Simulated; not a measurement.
# NaFeAs (P4/nmm): magnetic orders compared, part 4 of 4

Aim: at the geometry relaxed with parallel moments, start NaFeAs (P4/nmm) in several magnetic orders and compare their energies.

DFT PBE, scalar-relativistic, plane waves, PAW. Earlier steps stand in the parts before.

## Step 6: Seeking zero pressure in the chosen order

input.yaml

```yaml
crystal:
  lattice:
    - [3.7628667581, 0.0, 0.0]
    - [0.0, 3.7628667581, 0.0]
    - [0.0, 0.0, 15.1277999922]
  atoms:
    - { symbol: Na, position: [0.5, 0.0, 0.3217516248] }
    - { symbol: Na, position: [0.0, 0.5, 0.1782483752] }
    - { symbol: Fe, position: [0.0, 0.0, 0.0], spin: 1.89 }
    - { symbol: Fe, position: [0.5, 0.5, 0.0], spin: 1.89 }
    - { symbol: As, position: [0.5, 0.0, 0.1010099249] }
    - { symbol: As, position: [0.0, 0.5, 0.3989900751] }
    - { symbol: Na, position: [0.5, 0.0, 0.8217516248] }
    - { symbol: Na, position: [0.0, 0.5, 0.6782483752] }
    - { symbol: Fe, position: [0.0, 0.0, 0.5], spin: -1.89 }
    - { symbol: Fe, position: [0.5, 0.5, 0.5], spin: -1.89 }
    - { symbol: As, position: [0.5, 0.0, 0.6010099249] }
    - { symbol: As, position: [0.0, 0.5, 0.8989900751] }
basis:
  ecutwfc: 300
  ecutrho_ratio: 4
kpoints:
  mp_grid: { grid: [4, 4, 1] }
hamiltonian:
  xc: pbe
scf:
  occupations: { method: gaussian, width: 0.05 }
  lower_state_search: "off"
output:
  forces: true
  stress: true
  eigenvalues: true
  populations: true
magnetization:
  spin_polarized: true
relax:
  f_tol: 0.01
  max_steps: 30
  cell: { stress_tol: 0.05 }
checkpoint:
  read: start.run
  write: ck
  compress: false
  write_wavefunctions: false
  write_every: 100000
```

The run starts from a saved state of the same cell, the folder start.run.

Run with:

```bash
> dft run input.yaml --threads 2 --pin off --max-ram 5120MiB --backend cpu --events-out ev --progress --plain --runs-dir out
```

The log of the run:

```text
Warning: basis.ecutwfc = 300 eV is below the records' recommended 420 eV, and the density's cutoff is lower with it unless basis.ecutrho_ratio is high enough to keep the records' density cutoff: compare with a run at a higher cutoff
Warning: basis.ecutrho_ratio = 4 (ecutrho = 1200 eV) is below the records' recommended 1680 eV
Warning: checkpoint.read: spin seed differs: saved 4d74d038b204…, current bdb0c899ddbd…; the loaded state replaces the seed-built initial guess (but the starting_ns of a DFT+U solve that opens without the state's occupation matrices), so the run may converge into the producing seed's basin, or, where the symmetry group that follows from this deck's starting moments and starting_ns does not hold the saved magnetisation, lose that magnetisation at its first build. Where atoms have moved since the state was saved, this difference can also decide whether moments are moved with them. A self-consistent run of this deck without the state starts from its starting moments and, under a DFT+U term, its starting_ns
Warning: RAYON_NUM_THREADS=2 ignored (pool sized by the plan → 2); use --threads N
Engine: dft, x86_64-unknown-linux-gnu
Pseudopotentials: kind: paw
Pseudopotential: Na, paw, valence charge 9, recommended cutoff 420 eV (normal), Na.paw
Pseudopotential: Fe, paw, valence charge 16, recommended cutoff 420 eV (normal), Fe.paw
Pseudopotential: As, paw, valence charge 15, recommended cutoff 420 eV (normal), As.paw
Functional definition: PBE
  parameter kappa = 0.804
  parameter beta = 0.06672455060314922
  exchange = pbe_x(kappa = kappa, mu = beta*pi^2/3)
  correlation = pbe_c(beta = beta)
Crystal: 12 atoms, lattice volume = 214.197 Å³
Basis set: ecut = 300 eV, 2555 PW (Γ), exchange–correlation on 48×48×180 points (8 copies of the dense FFT grid, shifted against one another)
Bands: 101, of which v1, the nominal top of the filled ones, is band 80 counted from 1 (79 counted from 0)
Symmetry: 16 space group operations
Space group: P4/nmm (ITA 129), of the structure as read, at distance tolerance 6.0e-5 Å
Magnetic group: BNS 129.420 (UNI 1080), of the structure as read, at distance tolerance 6.0e-5 Å
k-points: 6 of 16
Non-local potential: Na, projectors of the file, l = 0: 3, l = 1: 2, l = 2: 1
Non-local potential: Fe, projectors of the file, l = 0: 3, l = 1: 2, l = 2: 3, l = 3: 1
Non-local potential: As, projectors of the file, l = 0: 2, l = 1: 2, l = 2: 3, l = 3: 1
PAW form: soft (Blöchl's): semilocal exchange-correlation on the pseudo side does not see the compensation charge
PAW one-centre angular grid: Na, 110 points (default); XC on 64 Gauss nodes
PAW one-centre angular grid: Fe, 590 points (default); XC on 64 Gauss nodes
PAW one-centre angular grid: As, 590 points (default); XC on 64 Gauss nodes
Initial density: read from a saved state, or passed on in memory by an earlier SCF of this step, an earlier step, the calling program or the single point that the run made first
Stability of the state it starts from, as read at its close in the collinear treatment: not read negative (Ritz values of 1 − χ₀K, real part plus size of imaginary part, from 0.63 to 0.67, by its mixing steps under the symmetry group of the SCF that read it); its run was given moments
Starting moments: Σ|m| = 7.56 μB on 4 of 12 sites; this step starts from the density that it was given
Initial wavefunctions: pseudopotential atomic-orbital guess
Functional: x = pbe(κ = 0.804, μ = 0.2195149727645171), c = pbe(β = 0.06672455060314922)
the translation (0, 0, 0.5) carries every atom to within crystal.symmetry.tolerance of an atom of its element with the starting moment reversed, but both spin channels are solved: the run starts from a saved state that isn't shown to keep it, or this solve from the single point that its walk made first
iter 1 solved again at ethr=7.33e-8 eV; its pass at ethr=3.10e-3 eV (dr2=1.17e-4 eV) is discarded
SCF iter   1: F=—  HF=-43293.219338 eV  |F-HF|=—  |Δ(HF+E_count)|=         —  Δρ=1.78e-6 (↑1.77e-6 ↓1.78e-6)  dr2=1.08e-8  dr2_m=4.67e-9  M=-0.000 μB ∫|m|=7.667 μB  β_m=0.30  ethr=7.33e-8  ⟨swp⟩=3.1  Hψ=6772  notcnv=0
eigensolver tolerance schedule: the retry pair's looser diagonalisation over-reported the residual by 10848.97 of it (diagonalisation noise at 0.35 of the residual, at the tolerance the schedule requests for it); recorded, not acted on — ethr = c·dr2/N_el stays at c = 1.0e-1
preconditioner: auto → Resta (q_TF=auto, 2.599 Å⁻¹)  ε∞=7.7  [insulator: Δε(μ)=0.147 eV  Ē_g=7.349 eV  σ=0.050 eV  W_gap=0.75  n_scr=68 (ndim 8)  ℏωp=19.0 eV  f_vac=0.092  D(μ)=4.51/eV (n_scr^D=28)  ε∞_Penn≈7.7]
spin=Collinear: Resta preconditioning applied to the charge; magnetization (m = ρ↑ − ρ↓) channel mixes plain (no charge-response kernel on spin).
SCF iter   2: F=—  HF=-43293.219334 eV  |F-HF|=—  |Δ(HF+E_count)|=   4.17e-6  Δρ=1.40e-6 (↑1.38e-6 ↓1.40e-6)  dr2=5.34e-9  dr2_m=2.60e-9  M=0.000 μB ∫|m|=7.667 μB  β_m=0.50  ethr=6.76e-12  ⟨swp⟩=6.8  Hψ=4514  notcnv=0
SCF iter   3: F=-43293.219334 eV  HF=-43293.219334 eV  |F-HF|=2.23e-9  |Δ(HF+E_count)|=   2.84e-9  Δρ=9.78e-7 (↑9.78e-7 ↓9.62e-7)  dr2=5.59e-9  dr2_m=1.05e-9  M=-0.000 μB ∫|m|=7.667 μB  ethr=3.33e-12  ⟨swp⟩=1.0  Hψ=2719  notcnv=0
SCF 1 converged in 3 iterations: F = -43293.219334 eV  dr2 = 5.59e-9
relax step   1: F+E_penalty+E_count = -43293.21933399 eV  Δ(F+E_penalty+E_count) = +0.000e0 eV  max|allowed force component| = 5.720e-2 eV/Å  Δτ_max = 0.0000 Å  P = +0.081 GPa  Ω = 214.197 Å³  (3 SCF iters, dr2 threshold 1.00e-7 eV, accepted)
[... from here on, the SCF cycles and remarks between the steps are left out ...]
relax step   2: F+E_penalty+E_count = -43293.30443263 eV  Δ(F+E_penalty+E_count) = -8.510e-2 eV  max|allowed force component| = 5.350e-2 eV/Å  Δτ_max = 0.0128 Å  P = +0.516 GPa  Ω = 213.177 Å³  energy of the carried Pulay correction = +8.502e-2 eV  (8 SCF iters, dr2 threshold 7.33e-7 eV, accepted)
relax step   3: F+E_penalty+E_count = -43293.21296596 eV  Δ(F+E_penalty+E_count) = +9.147e-2 eV  max|allowed force component| = 2.759e-2 eV/Å  Δτ_max = 0.0043 Å  P = -0.334 GPa  Ω = 214.318 Å³  energy of the carried Pulay correction = -1.003e-2 eV  (7 SCF iters, dr2 threshold 1.20e-6 eV, accepted)
relax step   4: F+E_penalty+E_count = -43293.24626811 eV  Δ(F+E_penalty+E_count) = -3.330e-2 eV  max|allowed force component| = 4.031e-3 eV/Å  Δτ_max = 0.0012 Å  P = +0.007 GPa  Ω = 213.923 Å³  energy of the carried Pulay correction = +2.280e-2 eV  (7 SCF iters, dr2 threshold 3.11e-7 eV, accepted)
relax step   5: F+E_penalty+E_count = -43293.22406749 eV  Δ(F+E_penalty+E_count) = +2.220e-2 eV  max|allowed force component| = 3.267e-3 eV/Å  Δτ_max = 0.0000 Å  P = -0.112 GPa  Ω = 213.923 Å³  stress off target by 2.19e-1 GPa  SCF on the basis re-selected at this cell (its energy is not comparable with the rows above)  (9 SCF iters)
relax step   6: F+E_penalty+E_count = -43293.22958973 eV  Δ(F+E_penalty+E_count) = -5.522e-3 eV  max|allowed force component| = 2.631e-3 eV/Å  Δτ_max = 0.0012 Å  P = -0.028 GPa  Ω = 213.837 Å³  energy of the carried Pulay correction = +5.195e-3 eV  (6 SCF iters, dr2 threshold 1.20e-7 eV, accepted)
relax step   7: F+E_penalty+E_count = -43293.23210495 eV  Δ(F+E_penalty+E_count) = -2.515e-3 eV  max|allowed force component| = 1.920e-3 eV/Å  Δτ_max = 0.0002 Å  P = -0.010 GPa  Ω = 213.807 Å³  energy of the carried Pulay correction = +7.705e-3 eV  (9 SCF iters, accepted)
relax step   8: F+E_penalty+E_count = -43293.20135318 eV  Δ(F+E_penalty+E_count) = +3.075e-2 eV  max|allowed force component| = 1.745e-3 eV/Å  Δτ_max = 0.0000 Å  P = -0.038 GPa  Ω = 213.807 Å³  stress off target by 1.08e-1 GPa  SCF on the basis re-selected at this cell (its energy is not comparable with the rows above)  (13 SCF iters)
relax step   9: F+E_penalty+E_count = -43293.20354127 eV  Δ(F+E_penalty+E_count) = -2.188e-3 eV  max|allowed force component| = 1.030e-3 eV/Å  Δτ_max = 0.0007 Å  P = +0.005 GPa  Ω = 213.767 Å³  energy of the carried Pulay correction = +2.065e-3 eV  (6 SCF iters, dr2 threshold 2.93e-8 eV, accepted)
relax step  10: F+E_penalty+E_count = -43293.22561594 eV  Δ(F+E_penalty+E_count) = -2.207e-2 eV  max|allowed force component| = 1.434e-3 eV/Å  Δτ_max = 0.0000 Å  P = -0.022 GPa  Ω = 213.767 Å³  stress off target by 6.31e-2 GPa  SCF on the basis re-selected at this cell (its energy is not comparable with the rows above)  (10 SCF iters)
relax step  11: F+E_penalty+E_count = -43293.22607400 eV  Δ(F+E_penalty+E_count) = -4.581e-4 eV  max|allowed force component| = 9.504e-4 eV/Å  Δτ_max = 0.0005 Å  P = +0.001 GPa  Ω = 213.754 Å³  energy of the carried Pulay correction = +4.118e-4 eV  (7 SCF iters, dr2 threshold 9.94e-9 eV, accepted)
relax step  12: F+E_penalty+E_count = -43293.22607400 eV  Δ(F+E_penalty+E_count) = -2.350e-9 eV  max|allowed force component| = 9.266e-4 eV/Å  Δτ_max = 0.0000 Å  P = -0.005 GPa  Ω = 213.754 Å³  stress off target by 6.13e-2 GPa  SCF on the basis re-selected at this cell (its energy is not comparable with the rows above)  (6 SCF iters)
relax step  13: F+E_penalty+E_count = -43293.22428297 eV  Δ(F+E_penalty+E_count) = +1.791e-3 eV  max|allowed force component| = 4.997e-4 eV/Å  Δτ_max = 0.0005 Å  P = +0.002 GPa  Ω = 213.768 Å³  energy of the carried Pulay correction = -1.821e-3 eV  (7 SCF iters, dr2 threshold 9.40e-9 eV, accepted)
relax step  14: F+E_penalty+E_count = -43293.23484129 eV  Δ(F+E_penalty+E_count) = -1.056e-2 eV  max|allowed force component| = 1.003e-3 eV/Å  Δτ_max = 0.0000 Å  P = +0.000 GPa  Ω = 213.768 Å³  stress off target by 3.92e-2 GPa  SCF on the basis re-selected at this cell (its energy is not comparable with the rows above)  (8 SCF iters)
basis re-selected at this cell: Δ(F+E_penalty+E_count) = -1.056e-2 eV, ΔP = -0.002 GPa vs the last step (what re-selecting the basis moved, of the pressure what is left beyond the Pulay correction that the steps carried, after the strain that the cell walked since its last selection, with what the two solves' SCF thresholds leave and, on support functions, any second-order correction that the steps lacked; it is no measure of the basis error at this ecutwfc). This SCF's stress stands 3.92e-2 GPa from its target on what of the cell is left free (relax.cell.stress_tol is 5.00e-2 GPa) and its largest allowed force component is 1.00e-3 eV/Å (relax.f_tol is 1.00e-2 eV/Å): within both
SCF converged after 8 iterations
Magnetization: 0.0000 μB (80.0000 up, 80.0000 down)
Absolute magnetization: 7.6850 μB (∫|ρ↑−ρ↓|, with the PAW one-centre terms)
Spin contamination: 3.6183 ħ² per cell (⟨S²⟩ above its minimum at these occupations)
Per-site moments (μB) at R_I (Å): [(-0.0009543447307259499, 1.1971568368925365), (0.0009544721455720333, 1.197155621468243), (1.7202666777912818, 1.0011098798159306), (1.7202666777912818, 1.0011098798159306), (-0.04556467490071331, 1.0011098798159312), (0.045564847617565754, 1.001109492665052), (0.0009544721455721607, 1.197155621468244), (-0.0009543447307258527, 1.1971568368925376), (-1.7202632180571371, 1.0011094926650514), (-1.7202632180571371, 1.0011094926650514), (0.04556484761756589, 1.0011094926650514), (-0.04556467490071343, 1.0011098798159306)]
Free energy (F): -43293.234841 eV
Harris-Foulkes:  -43293.234841 eV  (|F-HF|=7.28e-11)
Internal energy: -43293.229205 eV  (E = F + TS)
E sigma→0 (E₀):  -43293.232023 eV
Entropy (-TS):   -0.005636 eV (-0.470 meV/atom)
Fermi energy:    9.936233 eV
--- Per-component energies (eV) ---
  E_band       = -3016.624214
  E_kinetic    = 2307.373284
  E_local      = -28073.415728  (includes V_loc(G=0)·N_el)
  E_nonlocal   = -1300.405654
  E_hartree    = 12843.186107
  E_xc         = -945.417798
  E_vxc        = -1126.278214  (∫ρ·V_xc dr)
  E_paw        = -13899.425523  (= ΣΔE_a)
  E_vpaw       = -510.283489  (= ΣTr[D̂ρ^β])
  E_aug_tail   = 0.011792  (compensation charges beyond the density's cutoff)
  E_ewald      = -14225.135685
  E_smearing   = -0.005636  (= −TS)
  E_closure    = -0.000000  (closes the sum)
  Σ components = -43293.234841   (vs F -43293.234841, Δ=0.00e0)
--- Forces (eV/Å), atoms counted from 1 ---
  atom   1  Na     0.00000000     0.00000000    -0.00055297
  atom   2  Na     0.00000000     0.00000000     0.00056266
  atom   3  Fe    -0.00000000     0.00000000    -0.00000000
  atom   4  Fe    -0.00000000     0.00000000    -0.00000000
  atom   5  As     0.00000000     0.00000000    -0.00100289
  atom   6  As     0.00000000     0.00000000     0.00098783
  atom   7  Na     0.00000000     0.00000000    -0.00056266
  atom   8  Na     0.00000000     0.00000000     0.00055297
  atom   9  Fe    -0.00000000     0.00000000     0.00000000
  atom  10  Fe    -0.00000000     0.00000000     0.00000000
  atom  11  As    -0.00000000     0.00000000    -0.00098783
  atom  12  As     0.00000000     0.00000000     0.00100289
  max |Σ_I F_I| component: 2.75e-17 eV/Å
--- Stress (GPa, compression-positive) ---
       -0.019540       0.000000       0.000000
        0.000000      -0.019540       0.000000
        0.000000       0.000000       0.039165
  P = ⅓ Tr σ = 0.0000 GPa (0.000 kbar)
--- Band table (eV; the first three rows and the last of 12) ---
  k-point 0 ↑: bands = ["-78.1396", "-78.1145", "-76.1656", "-76.1385", "-44.3328", "-44.3328", "-44.2256", "-44.2256", "-43.9565", "-43.9285", "-42.5190", "-42.5190", "-42.5149", "-42.5146", "-42.3222", "-42.3222", "-42.2068", "-42.2023", "-42.2023", "-42.1770", "-25.5913", "-25.5910", "-25.5867", "-25.5857", "-25.5797", "-25.5795", "-25.5716", "-25.5707", "-25.5656", "-25.5656", "-25.5649", "-25.5649", "-25.5582", "-25.5582", "-25.5571", "-25.5571", "-25.5444", "-25.5444", "-25.5382", "-25.5381", "-14.4603", "-14.4603", "-14.4570", "-14.4570", "-14.4432", "-14.4405", "-14.4367", "-14.4367", "-14.4360", "-14.4360", "-14.4132", "-14.4116", "-2.3012", "-2.2416", "-1.3363", "-1.2353", "4.5291", "5.0546", "5.0968", "5.9861", "6.1686", "6.1686", "6.7432", "7.1988", "7.1988", "7.6502", "7.6502", "7.7471", "8.1885", "8.2671", "8.2671", "8.4869", "8.5051", "8.5794", "9.1841", "9.3814", "9.3814", "9.4766", "9.7443", "10.1446", "10.7757", "10.7757", "10.9535", "11.0547", "11.3221", "11.8218", "11.8218", "12.6482", "12.6482", "13.3646", "13.6111", "14.2581", "14.4021", "14.7581", "15.1142", "15.2514", "15.3082", "15.4878", "16.2883", "16.2883", "17.3104"]
[... 3 lines left out ...]
--- Relaxed structure (9 steps of the walk, 9 accepted, 5 SCFs on fresh bases) ---
  F+E_penalty+E_count = -43293.23484129 eV   max|allowed force component| = 1.003e-3 eV/Å   (the final SCF, on the basis selected at the relaxed cell)
  cell:  # Å, volume = 213.7685 Å³
    - [3.763285789901162, 3.7850492033935693e-34, 0.0]
    - [1.6654216494931706e-34, 3.763285789901162, 0.0]
    - [0.0, 0.0, 15.094171164124734]
  atoms:
    - { symbol: Na, position: [0.5, 6.124991233215978e-36, 0.32171566557958897] }
    - { symbol: Na, position: [-2.708970536078097e-36, 0.5, 0.1782839437560316] }
    - { symbol: Fe, position: [-4.0271140506252644e-35, -2.0847045985886403e-36, 7.241607806028671e-21] }
    - { symbol: Fe, position: [0.5, 0.5, 7.241607806028594e-21] }
    - { symbol: As, position: [0.5, 8.786582119326154e-36, 0.10154801313759299] }
    - { symbol: As, position: [2.992988108138561e-35, 0.5, 0.3984520853143399] }
    - { symbol: Na, position: [0.5, -2.7219869234319176e-36, 0.8217160562439683] }
    - { symbol: Na, position: [2.999235974068396e-35, 0.5, 0.6782843344204114] }
    - { symbol: Fe, position: [3.3128788437461684e-35, 7.643222654166142e-37, 0.5] }
    - { symbol: Fe, position: [0.5, 0.5, 0.5] }
    - { symbol: As, position: [0.5, -1.1231580319868666e-35, 0.60154791468566] }
    - { symbol: As, position: [-2.7687938523562773e-35, 0.5, 0.8984519868624072] }
--- Löwdin populations: 12 sites ---
  site symbol       q [e]    m [muB]
     0     Na      8.4214     0.0011
     1     Na      8.4214    -0.0011
     2     Fe     15.5598     1.7668
     3     Fe     15.5598     1.7668
     4     As     15.7443    -0.0128
     5     As     15.7443     0.0128
     6     Na      8.4214    -0.0011
     7     Na      8.4214     0.0011
     8     Fe     15.5598    -1.7668
     9     Fe     15.5598    -1.7668
    10     As     15.7443     0.0128
    11     As     15.7443    -0.0128
  spilling = 0.006865 (of n_electrons = 160.000000)
```

Wall time 2.7 min (2 threads of Intel Xeon at 2.50GHz (Skylake/Cascade Lake), shared host); peak memory 0.62 GiB.

The steps of the relaxation:

```csv
step,energy from step 1 (meV/atom),largest force component (eV/Å),pressure (GPa),volume (Å³/atom)
1,0.0,0.057,0.08,17.850
2,-7.1,0.053,0.52,17.765
3,0.5,0.028,-0.33,17.860
4,-2.2,0.004,0.01,17.827
5,-0.4,0.003,-0.11,17.827
6,-0.9,0.003,-0.03,17.820
7,-1.1,0.002,-0.01,17.817
8,1.5,0.002,-0.04,17.817
9,1.3,0.001,0.00,17.814
10,-0.5,0.001,-0.02,17.814
11,-0.6,0.001,0.00,17.813
12,-0.6,0.001,0.00,17.813
13,-0.4,0.000,0.00,17.814
14,-1.3,0.001,0.00,17.814
```

Step 1 is the start. Steps 5, 8, 10, 12 repeat a cell on a basis chosen anew, so the energy can jump there without a move. Step 14 repeats the geometry before it on a plane-wave basis chosen anew for the final cell, which shifts the energy by -0.9 meV/atom.

Read off: volume 17.814 Å³/atom, pressure 0.00 GPa, no gap, moments in the atoms' spheres Fe 1.72, -1.72 μB.

## Step 7: Outcome

This closing draws on all 4 parts.

| quantity | value |
| --- | --- |
| orders tried | 3 |

These runs use low settings on purpose, so the order of the states isn't a property of the material. Only these orders were tried, at zero temperature; the one found in experiment may not be among them.
